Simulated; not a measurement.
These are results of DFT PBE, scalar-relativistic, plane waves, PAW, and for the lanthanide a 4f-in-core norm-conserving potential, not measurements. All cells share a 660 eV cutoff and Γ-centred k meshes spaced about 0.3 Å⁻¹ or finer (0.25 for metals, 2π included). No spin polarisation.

A search over trial structures of Nd2Y2Cl gave this relaxed cell.

```
Nd Y Cl
1.0
     3.71018    0.00000    0.00000
    -1.85509    3.21311    0.00000
     0.00000    0.00000   13.05700
Nd Y Cl
2 2 1
Direct
  0.33333 0.66667 0.82726
  0.66667 0.33333 0.17274
  0.33333 0.66667 0.39065
  0.66667 0.33333 0.60935
  0.00000 0.00000 0.00000
```

Question: Does it survive phonon and random-displacement tests?

Answer: As far as tested, yes. The phonons on a 2×2×1 q mesh of the computed 5-atom cell show no imaginary mode. (Phonon run: 12×12×4 k mesh, Gaussian smearing of 0.10 eV.) After random moves of the atoms it relaxes back. The optical modes at Γ run from 40 to 145 cm⁻¹. Around Nd lie 3 Cl at 3.11 Å, 3 Y at 3.56 Å and 6 Nd at 3.71 Å; Y is surrounded by 3 Nd at 3.56 Å and 9 Y at 3.57–3.71 Å; Cl is surrounded by 6 Nd at 3.11 Å and 6 Cl at 3.71 Å.

Phonons of metals hang on the k mesh and the smearing.

The lanthanide is trivalent by construction, without f bands, f moments or other valences.

Wall-clock times, where recorded: PBE cell relaxation (5 atoms), 3.1 min on one thread; PBE phonon run, 16 min on 3 threads. They ran on Arm Neoverse V1. Each time covers all that its run computed. The hosts were shared, so the times are rough. The program was a development build.
